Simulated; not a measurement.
## Structure optimisation: nickel, diamond

Level of theory: DFT, revPBE, plane waves (420 eV) with PAW, scalar-relativistic. (PAW data from PBE, frozen cores regenerated.)

k-point mesh 11×11×11, Fermi-Dirac smearing 0.05 eV, starting moments 0.80, -0.80 μB. Cell and atoms relax.

Starting structure:

```yaml
crystal:
  lattice:
    - [0.0, 2.4534603088, 2.4534603088]
    - [2.4534603088, 0.0, 2.4534603088]
    - [2.4534603088, 2.4534603088, 0.0]
  atoms:
    - { symbol: Ni, position: [0.125, 0.125, 0.125], spin: 0.8 }
    - { symbol: Ni, position: [0.875, 0.875, 0.875], spin: -0.8 }
hamiltonian:
  xc: revpbe
  pseudopotentials:
    kind: paw
    paw:
      Ni: "pseudopotentials/Ni.paw"
basis:
  ecutwfc: 420
  fft_grid_basis: typed
kpoints:
  mp_grid: { grid: [11, 11, 11], shift: [0, 0, 0] }
magnetization:
  spin_polarized: true
scf:
  occupations: { method: fermi_dirac, width: 0.05 }
relax:
  max_steps: 60
  f_tol: 0.01
  cell: {}
output:
  write_density: true
  write_potential: true
  elf: true
  volumetric_format: npy
```

Question: The pressure at the start is 16.7 GPa. By how much does the volume change?

Answer: From 14.77 to 17.03 Å³ per atom, 15.3 %. The final cell has a = 5.146 Å.

Question: How much energy does the relaxation gain?

Answer: 102.8 meV per atom.

Question: Which magnetic state does it end in?

Answer: ferromagnetic, net 0.81 μB per atom; moments -0.85 ×2 μB.

Run time: the revPBE relaxation behind this (2 atoms in its input) took 57 s (wall time) on 2 threads of Intel Xeon Platinum 8259CL (Skylake/Cascade Lake). The host was shared, so the time is rough. The program was a development build.
